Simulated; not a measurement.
Theory: DFT PBE, scalar-relativistic, plane waves, PAW. All cells share a 420 eV cutoff and Γ-centred k meshes spaced at most about 0.3 Å⁻¹ (about 0.25 or finer for metals, 2π included). No spin polarisation.

These are static total energies at zero pressure.

Task: Order these relaxed structures of Ge2F by energy, lowest first, with the energy over the lowest of them.
1.

```xyz
3
Lattice="4.3644 0.0000 0.0000 -2.1822 3.7797 0.0000 0.0000 0.0000 2.9307" Properties=species:S:1:pos:R:3 pbc="T T T"
Ge    0.0000    2.5198    1.4654
Ge    2.1822    1.2599    1.4654
F     0.0000    0.0000    0.0000
```

2.

```xyz
3
Lattice="0.0000 3.0075 3.0075 3.0075 0.0000 3.0075 3.0075 3.0075 0.0000" Properties=species:S:1:pos:R:3 pbc="T T T"
Ge    1.5038    1.5038    1.5038
Ge    4.5113    4.5113    4.5113
F     3.0075    3.0075    3.0075
```

Result: 1 (0 meV/atom), 2 (355 meV/atom). Forms: cell 1 P6/mmm; cell 2 anti-fluorite type, Fm-3m. Counting F atoms around Ge (those within 1.25 times the shortest such distance or 1.15 times the sum of covalent radii; the shortest distance is added where it is long for a bond): cell 1 has Ge 6 from 2.9 Å; cell 2 has Ge 4 from 2.6 Å. Cell 1 holds Ge–Ge nets (shortest 2.52 Å); in cell 2 the shortest Ge–Ge distance is 3.01 Å. Both come from invented guesses. The lowest form computed isn't among them: it has space group Immm (No. 71), 17.3 Å³/atom and lies 215 meV/atom below the best shown.

In P6/mmm, Fm-3m an odd number of electrons in the primitive cell allows no gap without spin; a larger cell or a magnetic state could open one. Cells relaxed within their symmetry can be saddle points. Some types were kept out of the candidates beforehand, so the set may lack a known form.
